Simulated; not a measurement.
Ionisation potentials (IP, minus the valence top) and electron affinities (EA, minus the conduction bottom) of 1T monolayers, computed with an electronic-structure code on cells relaxed with r2SCAN. Levels count from the vacuum; they are Kohn-Sham or hybrid levels of free sheets, without interface dipoles, strain from stacking or quasiparticle shifts. All cells are spin-unpolarised, without nuclear motion, and some may be hypothetical.

| sheet | a (Å) | IP, r2SCAN (eV) | EA, r2SCAN (eV) | IP, HSE06 (eV) | EA, HSE06 (eV) |
| --- | --- | --- | --- | --- | --- |
| ZnF2 | 3.117 | 9.32 | 3.91 | 10.71 | 3.54 |
| HgF2 | 3.642 | 8.34 | 6.01 | 9.28 | 5.66 |

Q: Estimate the row of CdF2 from its neighbours.

A: The mean of its neighbours gives an IP of 10.00 eV and an EA of 4.60 eV with HSE06. The runs give:
```
sheet  a (Å)  IP, r2SCAN (eV)  EA, r2SCAN (eV)  IP, HSE06 (eV)  EA, HSE06 (eV)
 CdF2  3.504             9.10             4.46           10.13            4.13
```

Band edges with HSE06: ZnF2 Γ; CdF2 Γ; HgF2 Γ.

Q: How do the edges move across the family with HSE06?

A: The IP runs from 9.28 eV (HgF2) to 10.71 eV (ZnF2), a span of 1.43 eV; the EA spans 2.12 eV. In order of IP: HgF2, CdF2, ZnF2.

Spin-orbit coupling is left out; in compounds of Pb, Bi, Tl or Hg it can lower a gap by up to about 1 eV, split its edges or invert the bands.

The meshes of the hybrids are coarse, so their gaps aren't converged to the digits shown.

Run times: 15 timed runs behind this (inputs of 3 atoms) took 3.4 to 34 s of wall time each (median 11 s), on 2 threads of AMD EPYC 7R13 (Zen 3), plus one NVIDIA H100 GPU for 9 of the runs. The hosts were shared with other jobs. The program was a development build.
